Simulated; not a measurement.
CsPt3: from a trial structure to a relaxed crystal

Level of theory: DFT PBE, scalar-relativistic, plane waves, PAW. Cutoff 420 eV, Γ-centred k mesh, Gaussian smearing, no spin polarisation in the final step.

CsPt3 was placed on the ReO3 structure type (Pm-3m, No. 221), with Cs in place of Re, Pt in place of O, at a guessed volume.

```
CELL_PARAMETERS angstrom
4.86379 0.00000 0.00000
0.00000 4.86379 0.00000
0.00000 0.00000 4.86379
ATOMIC_POSITIONS crystal
Cs 0.00000 0.00000 0.00000
Pt 0.50000 0.00000 0.00000
Pt 0.00000 0.50000 0.00000
Pt 0.00000 0.00000 0.50000
```

Cell and atoms relax at zero pressure; the relaxation can't lower the symmetry of the start. After a coarse first stage the cell is made exact in the group found at 0.06 Å.

Energies over the elements count from the elements' standard structures at the same level, with no empirical corrections.

Task: Which crystal results?

Result: It keeps Pm-3m (No. 221). The result has the ReO3 structure. Conventional cell: a = 5.227 Å. Cs has 6 Pt at 2.61 Å; around Pt lie 2 Cs at 2.61 Å.

```
Cs Pt
1.0
     5.22724    0.00000    0.00000
     0.00000    5.22724    0.00000
     0.00000    0.00000    5.22724
Cs Pt
1 3
Direct
  0.00000 0.00000 0.00000
  0.50000 0.00000 0.00000
  0.00000 0.50000 0.00000
  0.00000 0.00000 0.50000
```

Task: What are its volume, energy, density and gap?

Result: The volume per atom is 35.71 Å³, the density is 8.35 g/cm³ and the energy over the elements is 2.51 eV/atom. The gap on the 10×10×10 mesh is 0 eV (a metal).

The final run used a 10×10×10 mesh on its 4-atom cell and 0.10 eV smearing. The k mesh leaves about 4 meV/atom of noise in metals. Spin–orbit coupling is left out. Symmetry constrained the relaxation, so the result can be a saddle point.

Cost: 3 runs of about 1.2 core-minutes in all, on Arm Neoverse V1 (shared hosts).